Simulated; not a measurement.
## H-CC-F chair bilayer (AA) in a perpendicular field

Wanted: the out-of-plane response of the H-CC-F chair bilayer (AA). A positive field points along +c.

Main program and level: unnamed code; plane-wave DFT, PBEsol-D3(BJ), built-in PAW, in the first sound run; inputs show where later runs differ.

### Step 1. Set-up

The cell holds 8 atoms: 2 F, 4 C and 2 H. Its edges and angles: a = 2.508 Å, b = 2.508 Å, c = 26.313 Å, α = 90.0°, β = 90.0°, γ = 120.0°. Regions: layer 1: H-CC-F chair, 4 atoms (1 F, 2 C and 1 H); layer 2: H-CC-F chair, 4 atoms (1 F, 2 C and 1 H). Vacuum lies along c.

### Step 2. Relaxation

The starting cell is a guess, so the in-plane lattice and the atoms are relaxed first, with the slab cut off from its images along the normal. The program lengthens the vector along the normal by itself, so c and the volume that it reports differ from the typed ones.

The input, input.yaml:

```yaml
crystal:
  lattice:
    - [2.508, 0.0, 0.0]
    - [-1.254, 2.1719917127, 0.0]
    - [0.0, 0.0, 26.3133333333]
  atoms:
    - { symbol: F, position: [0.6666666667, 0.3333333333, 0.342031923] }
    - { symbol: C, position: [0.6666666667, 0.3333333333, 0.3925766405] }
    - { symbol: C, position: [0.3333333333, 0.6666666667, 0.411831771] }
    - { symbol: H, position: [0.3333333333, 0.6666666667, 0.4524955663] }
    - { symbol: F, position: [0.6666666667, 0.3333333333, 0.5475044337] }
    - { symbol: C, position: [0.6666666667, 0.3333333333, 0.5980491513] }
    - { symbol: C, position: [0.3333333333, 0.6666666667, 0.6173042817] }
    - { symbol: H, position: [0.3333333333, 0.6666666667, 0.657968077] }
  periodic: [true, true, false]
kpoints:
  mp_grid: { grid: [18, 18, 1] }
hamiltonian:
  xc: pbesol
  dispersion: d3bj
scf:
  occupations: { method: fermi_dirac, width: 0.05 }
  convergence: { dr2_threshold: 1.0e-09 }
relax:
  f_tol: 0.004
  max_steps: 90
  cell: {}
output:
  write_potential: true
  write_density: true
  volumetric_format: npy
```

Launch:

```sh
> dft run input.yaml --threads 4 --pin off --max-ram 6144MiB --backend cpu --events-out ev --progress --plain --runs-dir out
```

Numbers of over 12 decimals in the logs are rounded to 6 here.

The log of the run:

```text
Warning: crystal.periodic: the lattice vector that does not repeat stood 0.000° off the slab's normal, 26.313 Å along it as the deck builds it. The run solves the slab on a vector along the normal, 40.427 Å long, with every atom where it was (on the deck's vector they left 18.00 Å outside them, and the widest stretch free of ions among them is 2.50 Å). A fractional position that the run reports is one of the run's ce [...]
Warning: relax.cell: scf.convergence.dr2_threshold = 1e-9 eV is looser than the 2.38536688762e-10 eV advised for a relaxation that steers and ends on the stress (1e-10 eV for each atom of the cell: 8, times the square of relax.cell.stress_2d_tol = 0.05 N/m over 18.3 Å (the atoms' height at the walk's start and 5 Å past either face), 2.730e-2 GPa, over a crystal's default 0.05). What an SCF threshold leaves in a stress goes as its square root, and in the free energy as the threshold itself, and one threshold admits the most on a small cell: [figures from the program's tests cut] Set scf.convergence.dr2_threshold to 2.38536688762e-10 eV or tighter. [rest of the remark cut]
crystal.periodic: the lattice vector that does not repeat stood 0.000° off the slab's normal, 26.313 Å along it as the deck builds it. The run solves the slab on a vector along the normal, 40.427 Å long, with every atom where it was (on the deck's vector they left 18.00 Å outside them, and the widest stretch free of ions among them is 2.50 Å). A fractional position that the run reports is one of the run's cell, which [...]
Engine: dft, aarch64-unknown-linux-gnu
Pseudopotentials: kind: paw
Pseudopotential: F, paw, valence charge 7, recommended cutoff 420 eV (normal), F.paw
Pseudopotential: C, paw, valence charge 4, recommended cutoff 420 eV (normal), C.paw
Pseudopotential: H, paw, valence charge 1, recommended cutoff 420 eV (normal), H.paw
Functional definition: PBEsol
  exchange = pbesol_x
  correlation = pbesol_c
Crystal: 8 atoms, lattice volume = 220.218 Å³
Basis set: ecut = 420 eV, 4305 PW (Γ), exchange–correlation on 36×36×576 points (8 copies of the dense FFT grid, shifted against one another)
Bands: 24, of which v1, the nominal top of the filled ones, is band 16 counted from 1 (15 counted from 0)
Symmetry: 6 space group operations
Space group: P3m1 (ITA 156), of the structure as read, at distance tolerance 6.0e-5 Å
k-points: 37 of 324 (time reversal used)
Non-local potential: F, projectors of the file, l = 0: 2, l = 1: 2, l = 2: 1
Non-local potential: C, projectors of the file, l = 0: 2, l = 1: 2, l = 2: 1
Non-local potential: H, projectors of the file, l = 0: 2, l = 1: 1
PAW form: soft (Blöchl's): semilocal exchange-correlation on the pseudo side does not see the compensation charge
PAW frozen core: F, regenerated for the run's functional, and the local potential with it (the file was generated under x = pbe(κ = 0.804, μ = 0.219515), c = pbe(β = 0.066725))
PAW frozen core: C, regenerated for the run's functional, and the local potential with it (the file was generated under x = pbe(κ = 0.804, μ = 0.219515), c = pbe(β = 0.066725))
PAW one-centre angular grid: F, 110 points (default); XC on 64 Gauss nodes
PAW one-centre angular grid: C, 110 points (default); XC on 64 Gauss nodes
PAW one-centre angular grid: H, 110 points (default); XC on 64 Gauss nodes
Initial density: superposition of atomic densities (neutral atoms: chi_scale 0, normalization atom), corrected by the library's trained network
Initial wavefunctions: pseudopotential atomic-orbital guess
Functional: x = pbesol(κ = 0.804, μ = 0.123457), c = pbesol(β = 0.046)
SCF iter   1: F=—  HF=-2617.839516 eV  |F-HF|=—  |Δ(HF+E_count)|=         —  Δρ=4.92e-3  dr2=3.66e-1  ethr=1.77e-3  ⟨swp⟩=12.0  Hψ=7412  notcnv=0  defer=29
preconditioner: auto → Resta (q_TF=auto, 1.978 Å⁻¹)  ε∞=1.7  [insulator: Δε(μ)=1.987 eV  Ē_g=17.353 eV  σ=0.050 eV  W_gap=1.00  n_scr=24 (ndim 8)  ℏωp=14.2 eV  f_vac=0.730  D(μ)=0.00/eV (n_scr^D=0)  ε∞_Penn≈1.7  vacuum switching on, ρ_ref=2.2e-2 e/Å³]
SCF iter   2: F=—  HF=-2617.908975 eV  |F-HF|=—  |Δ(HF+E_count)|=   6.95e-2  Δρ=1.02e-2  dr2=6.28e0  ethr=1.15e-3  ⟨swp⟩=4.1  Hψ=1805  notcnv=0  defer=104  recentre
preconditioner: auto → LDOS  [metal: Δε(μ)=0.045 eV  Ē_g=14.863 eV  σ=0.050 eV  W_gap=0.22  n_scr=24 (ndim 8)  ℏωp=13.7 eV  f_vac=0.732  D(μ)=0.82/eV (n_scr^D=10)  β→1.0]
SCF iter   3: F=—  HF=-2617.816042 eV  |F-HF|=—  |Δ(HF+E_count)|=   9.29e-2  Δρ=3.59e-3  dr2=2.92e-1  ethr=1.15e-3  ⟨swp⟩=3.5  Hψ=1726  notcnv=1  defer=75
SCF iter   4: F=—  HF=-2617.777864 eV  |F-HF|=—  |Δ(HF+E_count)|=   3.82e-2  Δρ=2.69e-3  dr2=1.75e-1  ethr=9.13e-4  ⟨swp⟩=2.3  Hψ=1371  notcnv=0  defer=86
SCF iter   5: F=—  HF=-2617.743446 eV  |F-HF|=—  |Δ(HF+E_count)|=   3.44e-2  Δρ=6.05e-4  dr2=4.16e-3  ethr=5.47e-4  ⟨swp⟩=4.3  Hψ=1561  notcnv=0  defer=90
SCF iter   6: F=—  HF=-2617.745255 eV  |F-HF|=—  |Δ(HF+E_count)|=   1.81e-3  Δρ=6.76e-4  dr2=3.99e-2  ethr=1.30e-5  ⟨swp⟩=3.9  Hψ=2396  notcnv=0  defer=96
SCF iter   7: F=—  HF=-2617.744280 eV  |F-HF|=—  |Δ(HF+E_count)|=   9.75e-4  Δρ=3.93e-4  dr2=1.32e-2  ethr=1.30e-5  ⟨swp⟩=2.6  Hψ=1325  notcnv=0  defer=96
SCF iter   8: F=—  HF=-2617.743902 eV  |F-HF|=—  |Δ(HF+E_count)|=   3.77e-4  Δρ=1.68e-4  dr2=2.36e-3  ethr=1.30e-5  ⟨swp⟩=1.9  Hψ=1264  notcnv=0  defer=97
SCF iter   9: F=—  HF=-2617.743835 eV  |F-HF|=—  |Δ(HF+E_count)|=   6.72e-5  Δρ=4.40e-5  dr2=7.64e-5  ethr=7.38e-6  ⟨swp⟩=1.8  Hψ=1090  notcnv=0  defer=97
SCF iter  10: F=—  HF=-2617.743843 eV  |F-HF|=—  |Δ(HF+E_count)|=   7.36e-6  Δρ=7.66e-6  dr2=9.95e-7  ethr=2.39e-7  ⟨swp⟩=2.2  Hψ=1188  notcnv=0  defer=97
SCF iter  11: F=—  HF=-2617.743878 eV  |F-HF|=—  |Δ(HF+E_count)|=   3.53e-5  Δρ=7.98e-6  dr2=3.62e-6  ethr=3.11e-9  ⟨swp⟩=3.3  Hψ=1719  notcnv=0  defer=97
SCF iter  12: F=—  HF=-2617.743878 eV  |F-HF|=—  |Δ(HF+E_count)|=   1.62e-7  Δρ=3.99e-6  dr2=4.11e-7  ethr=3.11e-9  ⟨swp⟩=2.4  Hψ=1162  notcnv=0  defer=97
SCF iter  13: F=—  HF=-2617.743878 eV  |F-HF|=—  |Δ(HF+E_count)|=   4.14e-8  Δρ=1.63e-6  dr2=1.13e-8  ethr=1.29e-9  ⟨swp⟩=2.1  Hψ=1110  notcnv=0  defer=97
SCF iter  14: F=—  HF=-2617.743878 eV  |F-HF|=—  |Δ(HF+E_count)|=   4.54e-8  Δρ=1.16e-6  dr2=1.38e-8  ethr=3.53e-11  ⟨swp⟩=3.3  Hψ=1644  notcnv=0  defer=97
SCF iter  15: F=—  HF=-2617.743878 eV  |F-HF|=—  |Δ(HF+E_count)|=   2.78e-9  Δρ=4.55e-7  dr2=3.67e-9  ethr=3.53e-11  ⟨swp⟩=2.7  Hψ=1294  notcnv=0  defer=97
SCF iter  16: F=—  HF=-2617.743878 eV  |F-HF|=—  |Δ(HF+E_count)|=   3.06e-9  Δρ=5.45e-7  dr2=5.22e-9  ethr=3.13e-12  ⟨swp⟩=10.9  Hψ=6049  notcnv=0
[...]
relax step   5: F+E_penalty+E_count = -2617.89285570 eV  Δ(F+E_penalty+E_count) = -2.976e-4 eV  max|allowed force component| = 9.816e-3 eV/Å  Δτ_max = 0.0011 Å  P = -0.073 N/m  Ω = 226.518 Å³  energy of the carried Pulay correction = -1.076e-2 eV  fix = [c, alpha, beta]  reactions: c -0.000 N/m  (8 SCF iters, accepted)
relax step   6: F+E_penalty+E_count = -2617.89294905 eV  Δ(F+E_penalty+E_count) = -9.335e-5 eV  max|allowed force component| = 1.114e-3 eV/Å  Δτ_max = 0.0011 Å  P = -0.002 N/m  Ω = 226.466 Å³  energy of the carried Pulay correction = -1.067e-2 eV  fix = [c, alpha, beta]  reactions: c -0.000 N/m  (8 SCF iters, accepted)
relax step   7: F+E_penalty+E_count = -2617.90564980 eV  Δ(F+E_penalty+E_count) = -1.270e-2 eV  max|allowed force component| = 4.198e-3 eV/Å  Δτ_max = 0.0000 Å  P = +0.448 N/m  Ω = 226.466 Å³  fix = [c, alpha, beta]  reactions: c +0.000 N/m  stress off target by 4.48e-1 N/m on what of the cell is left free  SCF on the basis re-selected at this cell (its energy is not comparable with the rows above)  (11 SCF iters)
relax step   8: F+E_penalty+E_count = -2617.90519313 eV  Δ(F+E_penalty+E_count) = +4.567e-4 eV  max|allowed force component| = 4.597e-3 eV/Å  Δτ_max = 0.0005 Å  P = +0.014 N/m  Ω = 226.809 Å³  energy of the carried Pulay correction = -5.778e-4 eV  fix = [c, alpha, beta]  reactions: c +0.000 N/m  (9 SCF iters, accepted)
relax step   9: F+E_penalty+E_count = -2617.90472575 eV  Δ(F+E_penalty+E_count) = +4.674e-4 eV  max|allowed force component| = 1.791e-1 eV/Å  Δτ_max = 0.0029 Å  P = -0.062 N/m  Ω = 226.803 Å³  energy of the carried Pulay correction = -5.672e-4 eV  fix = [c, alpha, beta]  (10 SCF iters, rejected (line search))
relax step  10: F+E_penalty+E_count = -2617.90517632 eV  Δ(F+E_penalty+E_count) = +1.681e-5 eV  max|allowed force component| = 1.079e-4 eV/Å  Δτ_max = 0.0004 Å  P = -0.001 N/m  Ω = 226.820 Å³  energy of the carried Pulay correction = -5.952e-4 eV  fix = [c, alpha, beta]  reactions: c -0.000 N/m  (9 SCF iters, accepted)
iter 1 solved again at ethr=4.15e-7 eV; its pass at ethr=3.10e-3 eV (dr2=1.33e-4 eV) is discarded
SCF iter   1: F=—  HF=-2617.905451 eV  |F-HF|=—  |Δ(HF+E_count)|=         —  Δρ=2.41e-5  dr2=5.86e-6  ethr=4.15e-7  ⟨swp⟩=5.3  Hψ=11157  notcnv=0
preconditioner: auto → LDOS  [metal: Δε(μ)=0.032 eV  Ē_g=15.121 eV  σ=0.050 eV  W_gap=0.15  n_scr=24 (ndim 8)  ℏωp=13.5 eV  f_vac=0.738  D(μ)=0.47/eV (n_scr^D=6)  β→1.0]
SCF iter   2: F=—  HF=-2617.905738 eV  |F-HF|=—  |Δ(HF+E_count)|=   2.87e-4  Δρ=7.67e-6  dr2=2.01e-6  ethr=1.83e-8  ⟨swp⟩=3.0  Hψ=1587  notcnv=0
SCF iter   3: F=—  HF=-2617.905755 eV  |F-HF|=—  |Δ(HF+E_count)|=   1.68e-5  Δρ=3.53e-6  dr2=5.58e-7  ethr=6.27e-9  ⟨swp⟩=1.4  Hψ=927  notcnv=0
SCF iter   4: F=—  HF=-2617.905761 eV  |F-HF|=—  |Δ(HF+E_count)|=   6.96e-6  Δρ=2.34e-6  dr2=3.28e-7  ethr=1.74e-9  ⟨swp⟩=1.6  Hψ=985  notcnv=0
SCF iter   5: F=—  HF=-2617.905763 eV  |F-HF|=—  |Δ(HF+E_count)|=   1.53e-6  Δρ=1.26e-6  dr2=6.71e-8  ethr=1.03e-9  ⟨swp⟩=1.3  Hψ=902  notcnv=0
SCF iter   6: F=—  HF=-2617.905763 eV  |F-HF|=—  |Δ(HF+E_count)|=   1.34e-7  Δρ=5.91e-7  dr2=2.13e-8  ethr=2.10e-10  ⟨swp⟩=1.7  Hψ=1005  notcnv=0
SCF iter   7: F=—  HF=-2617.905763 eV  |F-HF|=—  |Δ(HF+E_count)|=   1.52e-7  Δρ=2.49e-7  dr2=3.38e-9  ethr=6.67e-11  ⟨swp⟩=1.7  Hψ=997  notcnv=0
SCF iter   8: F=-2617.905763 eV  HF=-2617.905763 eV  |F-HF|=9.26e-9  |Δ(HF+E_count)|=   1.99e-7  Δρ=5.49e-8  dr2=8.42e-12  ethr=3.13e-12  ⟨swp⟩=17.0  Hψ=7608  notcnv=0
SCF 11 converged in 8 iterations: F = -2617.905763 eV  dr2 = 8.42e-12
relax step  11: F+E_penalty+E_count = -2617.90576326 eV  Δ(F+E_penalty+E_count) = -5.869e-4 eV  max|allowed force component| = 1.994e-4 eV/Å  Δτ_max = 0.0000 Å  P = +0.009 N/m  Ω = 226.820 Å³  fix = [c, alpha, beta]  reactions: c +0.000 N/m  stress off target by 9.50e-3 N/m on what of the cell is left free  SCF on the basis re-selected at this cell (its energy is not comparable with the rows above)  (8 SCF iters)
basis re-selected at this cell: Δ(F+E_penalty+E_count) = -5.869e-4 eV, ΔP = +0.010 N/m vs the last step (what re-selecting the basis moved, of the pressure what is left beyond the Pulay correction that the steps carried, after the strain that the cell walked since its last selection, with what the two solves' SCF thresholds leave and, on support functions, any second-order correction that the steps lacked; it is no m [...]
WARN: The output density's exchange-correlation potential varies sharply where the density is thin. Do not read a vacuum level from v_tot or v_xc, or from such a field of the output density. On a cell that repeats whose density bears no net charge and no dipole along the vacuum's axis use v_es (v_loc + v_h of the components); under efield.dipole_correction with no amplitude use v_es + v_field, which holds any externa [...]
SCF converged after 8 iterations
Free energy (F): -2617.905763 eV
Harris-Foulkes:  -2617.905763 eV  (|F-HF|=9.26e-9)
Internal energy: -2617.902019 eV  (E = F + TS)
E sigma→0 (E₀):  -2617.903891 eV
Entropy (-TS):   -0.003744 eV (-0.468 meV/atom)
Fermi energy:    -5.080516 eV
--- Per-component energies (eV) ---
  E_band       = -493.054213
  E_kinetic    = 802.875795
  E_local      = -116430.078256  (includes V_loc(G=0)·N_el)
  E_nonlocal   = 257.739097
  E_hartree    = 57749.326023
  E_xc         = -365.360669
  E_vxc        = -462.659352  (∫ρ·V_xc dr)
  E_paw        = -769.320659  (= ΣΔE_a)
  E_vpaw       = -159.585188  (= ΣTr[D̂ρ^β])
  E_aug_tail   = 0.001389  (compensation charges beyond the density's cutoff)
  E_ewald      = 56137.124212
  E_disp       = -0.378238  (pairwise vdW)
  E_core_change = 0.169287  (= ΣΔE_core)
  E_smearing   = -0.003744  (= −TS)
  E_closure    = -0.000000  (closes the sum)
  Σ components = -2617.905763   (vs F -2617.905763, Δ=0.00e0)
--- Forces (eV/Å), atoms counted from 1 ---
  atom   1  F      0.00000000     0.00000000    -0.00011205
  atom   2  C      0.00000000    -0.00000000    -0.00013762
  atom   3  C      0.00000000     0.00000000     0.00015511
  atom   4  H      0.00000000    -0.00000000    -0.00002086
  atom   5  F     -0.00000000     0.00000000    -0.00003090
  atom   6  C      0.00000000    -0.00000000    -0.00006110
  atom   7  C      0.00000000     0.00000000     0.00019972
  atom   8  H      0.00000000    -0.00000000     0.00001034
  max |Σ_I F_I| component: 2.64e-6 eV/Å
--- 2D stress c σ (N/m, compression-positive) ---
        0.009496       0.000000      -0.000000
       -0.000000       0.009496      -0.000000
       -0.000000      -0.000000       0.000000
  P = ½ c Tr σ = 0.0095 N/m
--- Band table (eV; the first three rows and the last of 37) ---
  k-point 0: bands = [... 12 lower, -8.2129, -8.2129, -5.2129, -4.9812, -4.9812, -3.5424, -2.6807, -1.6049, ... 4 higher]
  k-point 1: bands = [... 12 lower, -8.3272, -8.2743, -5.2394, -5.1135, -5.0795, -3.4397, -2.5753, -1.5045, ... 4 higher]
  k-point 2: bands = [... 12 lower, -8.5806, -8.4515, -5.8690, -5.3292, -4.8340, -3.1448, -2.2787, -1.2616, ... 4 higher]
  k-point 36: bands = [... 12 lower, -11.0378, -10.7280, -8.5776, -7.5488, -0.2150, 0.2861, 2.2476, 3.2223, ... 4 higher]
  the weakly bound empty levels are not read free of the cell's end (no_gap_told)
--- Relaxed structure (9 steps of the walk, 8 accepted, 2 SCFs on fresh bases) ---
  F+E_penalty+E_count = -2617.90576326 eV   max|allowed force component| = 1.994e-4 eV/Å   (the final SCF, on the basis selected at the relaxed cell)
  cell:  # Å, volume = 226.8196 Å³
    - [2.545312, 0, 0]
    - [-1.272656, 2.204305, 0]
    - [0, 0, 40.426667]
  atoms:
    - { symbol: F, position: [0.666667, 0.333333, 0.225625] }
    - { symbol: C, position: [0.666667, 0.333333, 0.259394] }
    - { symbol: C, position: [0.333333, 0.666667, 0.271276] }
    - { symbol: H, position: [0.333333, 0.666667, 0.298627] }
    - { symbol: F, position: [0.666667, 0.333333, 0.352176] }
    - { symbol: C, position: [0.666667, 0.333333, 0.386194] }
    - { symbol: C, position: [0.333333, 0.666667, 0.397834] }
    - { symbol: H, position: [0.333333, 0.666667, 0.425300] }
```

It took 72 s on 4 threads of Arm Neoverse V1, shared host; peak memory 0.6 GiB.

Step by step:

| step | energy less that of the first step (eV) | largest force component (eV/Å) | volume (Å³) |
| --- | --- | --- | --- |
| 1 | 0.0000 | 2.0828 | 220.22 |
| 2 | -0.1257 | 0.8875 | 225.55 |
| 3 | -0.1477 | 0.2302 | 226.47 |
| 4 | -0.1487 | 0.0318 | 226.66 |
| 5 | -0.1490 | 0.0098 | 226.52 |
| 6 | -0.1491 | 0.0011 | 226.47 |
| 7* | -0.1618 | 0.0042 | 226.47 |
| 8 | -0.1613 | 0.0046 | 226.81 |
| 9 | -0.1608 | 0.1791 | 226.80 |
| 10 | -0.1613 | 0.0001 | 226.82 |
| 11* | -0.1619 | 0.0002 | 226.82 |

Relaxation steps marked * repeat the geometry before them on a plane-wave basis chosen anew for their cell, so energy and pressure can jump there. Relaxation step 9 was tried and not accepted.

Forces are held to the 6 operations that the run works with; a distortion that breaks them can't arise in this run.

```csv
cell as run,before,after,change
a (Å),2.508,2.545,+1.5 %
b (Å),2.508,2.545,+1.5 %
```

The atoms that moved most (Å, along periodic axes as changes of fractional coordinates times the final cell, across vacuum about the mean position):

| atom | dx | dy | dz | length |
| --- | --- | --- | --- | --- |
| F5 | 0.000 | 0.000 | -0.169 | 0.169 |
| H4 | 0.000 | 0.000 | 0.166 | 0.166 |
| C7 | 0.000 | 0.000 | -0.160 | 0.160 |
| C2 | 0.000 | 0.000 | 0.156 | 0.156 |
| C3 | 0.000 | 0.000 | 0.130 | 0.130 |
| C6 | 0.000 | 0.000 | -0.124 | 0.124 |
| F1 | 0.000 | 0.000 | 0.121 | 0.121 |
| H8 | 0.000 | 0.000 | -0.120 | 0.120 |

This step gave:

| Item | Value |
| --- | --- |
| energy at zero smearing | -2617.9039 eV |

The lattice constant a goes from 2.508 to 2.545 Å.

(Part 1 of 4 ends here.)

[Logs are printed without paths, hosts, clocks, repeated set-up lines and the standing remarks that a program may print on its own settings, such as how far it seeks lower states.]

[Hosts, paths, dates, database ids (printed as entryN), source tags and the programs' standing remarks are cut or masked in the printed files.]

[Maps of the electrostatic potential energy from the program leave out the sawtooth potential of an applied field or a dipole correction, so their vacuum need not be flat; planar profiles and work functions include it.]
